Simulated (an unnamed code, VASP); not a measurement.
**Pd: VASP beside the unnamed code**

```
Pd
1.0
     1.47855    0.85364    1.90929
    -1.47855    0.85364    1.90929
     0.00000   -1.70728    1.90929
Pd
1
Direct
  0.00000 0.00000 0.00000
```

Alike in both runs: task relaxation of cell and atoms; functional r2SCAN; k mesh 9 × 9 × 9; occupations gaussian, width 0.1 eV; no spin polarisation.

|  | VASP | unnamed code |
| --- | --- | --- |
| version | VASP 6.6.1 | unnamed code |
| potentials or method | VASP PAW PBE potentials, release 64 (Pd) | scalar-relativistic, plane waves, PAW |
| plane-wave cutoff (eV) | 600 | 500 |
| valence electrons in the cell | 10 | 18 |

|  | VASP | unnamed code | unnamed code less VASP |
| --- | --- | --- | --- |
| gap on the k mesh at the Fermi level, each at its own relaxed structure (eV) | none | none | - |
| relaxed volume (Å³/atom) | 14.92 | 14.88 | -0.042 |
| relaxed cell length with the largest relative difference (Å) | 2.765 | 2.759 | -0.0055 |
| energy change over the relaxation (meV/atom) | -241 | -233 | +7.3 |

A gap of «none» marks a metal or a gap that the smearing closes. The two sets of potentials don't hold the same shells in valence.

Caveats: the PAW data sets were made with another functional, which shifts forces and pressure a little (VASP).
